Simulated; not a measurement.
An input:

```yaml
crystal:
  lattice:
    - [0.0, 2.6069610848, 2.6069610848]
    - [2.6069610848, 0.0, 2.6069610848]
    - [2.6069610848, 2.6069610848, 0.0]
  atoms:
    - { symbol: Ti, position: [0.125, 0.125, 0.125] }
    - { symbol: Ti, position: [0.875, 0.875, 0.875] }
hamiltonian:
  xc: lda
  pseudopotentials:
    kind: paw
    paw:
      Ti: "pseudopotentials/Ti.paw"
basis:
  ecutwfc: 420
  fft_grid_basis: typed
kpoints:
  mp_grid: { grid: [11, 11, 11], shift: [0, 0, 0] }
magnetization:
  spin_polarized: false
scf:
  occupations: { method: fermi_dirac, width: 0.1 }
  lower_state_search: "off"
output:
  stress: true
```

Output

```
Warning: the record states the generating functional pbe (its physics header spells it `PBE`), which answers neither for hamiltonian.xc's functional nor for the lda family's — results may be inconsistent (PPs are generated against a specific XC)
Engine: dft, aarch64-unknown-linux-gnu
Pseudopotentials: kind: paw
Pseudopotential: Ti, paw, valence charge 12, recommended cutoff 420 eV (normal) 
Functional definition: SPW92
  exchange = slater_x
  correlation = pw_c
Crystal: 2 atoms, lattice volume = 35.435 Å³
Basis set: ecut = 420 eV, 701 PW (Γ)
Bands: 16, of which v1, the nominal top of the filled ones, is band 12 counted from 1 (11 counted from 0)
Symmetry: 48 space group operations
Space group: Fd-3m (ITA 227), of the structure as read, at distance tolerance 3.3e-5 Å
k-points: 56 of 1331
Non-local potential: Ti, projectors of the file, l = 0: 3, l = 1: 2, l = 2: 3, l = 3: 1
PAW form: soft (Blöchl's): semilocal exchange-correlation on the pseudo side does not see the compensation charge
PAW frozen core: Ti, regenerated for the run's functional, and the local potential with it (the file was generated under x = pbe(κ = 0.804, μ = 0.2195149727645171), c = pbe(β = 0.06672455060314922))
PAW one-centre angular grid: Ti, 590 points (default); XC on 64 Gauss nodes
Initial density: superposition of atomic densities (neutral atoms: chi_scale 0, normalization atom), corrected by the library's trained network
Initial wavefunctions: pseudopotential atomic-orbital guess
Functional: x = slater, c = lda
SCF iter   1: F=—  HF=-4896.094293 eV  |F-HF|=—  |Δ(HF+E_count)|=         —  Δρ=1.44e-2  dr2=2.84e-2  ethr=1.77e-3  ⟨swp⟩=4.2  Hψ=3680  notcnv=0
SCF iter   2: F=—  HF=-4896.087225 eV  |F-HF|=—  |Δ(HF+E_count)|=   7.07e-3  Δρ=6.88e-3  dr2=5.93e-3  ethr=1.18e-4  ⟨swp⟩=2.9  Hψ=1656  notcnv=0
SCF iter   3: F=—  HF=-4896.085997 eV  |F-HF|=—  |Δ(HF+E_count)|=   1.23e-3  Δρ=1.03e-3  dr2=3.08e-4  ethr=2.47e-5  ⟨swp⟩=3.0  Hψ=1662  notcnv=0
SCF iter   4: F=—  HF=-4896.085987 eV  |F-HF|=—  |Δ(HF+E_count)|=   9.92e-6  Δρ=2.09e-4  dr2=2.29e-5  ethr=1.28e-6  ⟨swp⟩=1.8  Hψ=1010  notcnv=0
SCF iter   5: F=—  HF=-4896.085982 eV  |F-HF|=—  |Δ(HF+E_count)|=   5.02e-6  Δρ=5.91e-5  dr2=1.23e-6  ethr=9.55e-8  ⟨swp⟩=2.4  Hψ=1143  notcnv=0
SCF iter   6: F=-4896.085982 eV  HF=-4896.085982 eV  |F-HF|=4.20e-8  |Δ(HF+E_count)|=   1.42e-7  Δρ=1.77e-5  dr2=7.12e-8  ethr=4.17e-10  ⟨swp⟩=4.0  Hψ=3101  notcnv=0
SCF 1 converged in 6 iterations: F = -4896.085982 eV  dr2 = 7.12e-8
SCF converged after 6 iterations
Free energy (F): -4896.085982 eV
Harris-Foulkes:  -4896.085982 eV  (|F-HF|=4.20e-8)
Internal energy: -4895.925360 eV  (E = F + TS)
E sigma→0 (E₀):  -4896.005671 eV
Entropy (-TS):   -0.160622 eV (-80.311 meV/atom)
Fermi energy:    12.440857 eV
--- Per-component energies (eV) ---
  E_band       = -323.580971
  E_kinetic    = 559.401022
  E_local      = -1980.586674  (includes V_loc(G=0)·N_el)
  E_nonlocal   = 35.773851
  E_hartree    = 830.898733
  E_xc         = -194.015008
  E_vxc        = -244.268168  (∫ρ·V_xc dr)
  E_paw        = -2005.748641  (= ΣΔE_a)
  E_vpaw       = -355.709466  (= ΣTr[D̂ρ^β])
  E_aug_tail   = 0.000217  (compensation charges beyond the density's cutoff)
  E_ewald      = -2142.300759
  E_core_change = 0.651901  (= ΣΔE_core)
  E_smearing   = -0.160622  (= −TS)
  E_closure    = -0.000000  (closes the sum)
  Σ components = -4896.085982   (vs F -4896.085982, Δ=0.00e0)
--- Stress (GPa, compression-positive) ---
        3.373382       0.000000      -0.000000
        0.000000       3.373382      -0.000000
       -0.000000      -0.000000       3.373382
  P = ⅓ Tr σ = 3.3734 GPa (33.734 kbar)
```

Run time: the run behind this (2 atoms in its input) took 0.99 s of wall time on 2 threads of Arm Neoverse V1. The host was shared, and the program was a development build.
